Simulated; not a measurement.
## Is this SiGe structure a true minimum?

It was reached by relaxing an invented guess, and it needn't be the stable form of this composition.

Computed with DFT PBE, scalar-relativistic, plane waves, PAW. Plane waves to 420 eV, a k mesh through Γ of 10×10×12 on the computed 4-atom cell and Gaussian smearing (0.10 eV); no spin polarisation.

The cell below (4 atoms, space group C2 (No. 5)) is relaxed within its symmetry.

```
CELL_PARAMETERS angstrom
3.34394 -3.35036 -0.00427
3.34394 3.35036 -0.00427
-0.05631 0.00000 3.83517
ATOMIC_POSITIONS crystal
Si 0.14156 0.19250 0.12292
Si 0.80750 0.85844 0.87708
Ge 0.49344 0.85910 0.37206
Ge 0.14090 0.50656 0.62794
```

For the test a repeat of it with 8 atoms (edges 3.84, 4.73, 9.47 Å) was strained at random (σ = 1.5 % a component), the atoms were moved at random (σ = 0.05 Å), and all was relaxed again on a coarse 6×6×4 mesh (in the run’s order of axes) with 0.20 eV smearing, with no symmetry imposed.

Question: What happens?

Answer: It returns, within 1 meV/atom of the unmoved cell on that mesh and with the same symmetry when read at 0.1 Å (P1 at 0.01 Å, so small strains and shifts remain). No instability shows in this cell; modes of other wave vectors, which need another repeat, aren't tested.

Wall times, where recorded: PBE single point (8 atoms), 52 s; PBE cell relaxation (2 runs, 4 to 8 atoms), 2.7 to 5.3 min each. They ran on one thread of Arm Neoverse V1. Launch command: `dft run input.yaml --threads 1 --pin off --max-ram 2560MiB --backend cpu --events-out ev --progress --plain --runs-dir out`. This isn't a like-for-like benchmark. The hosts were shared, and the program was a development build.
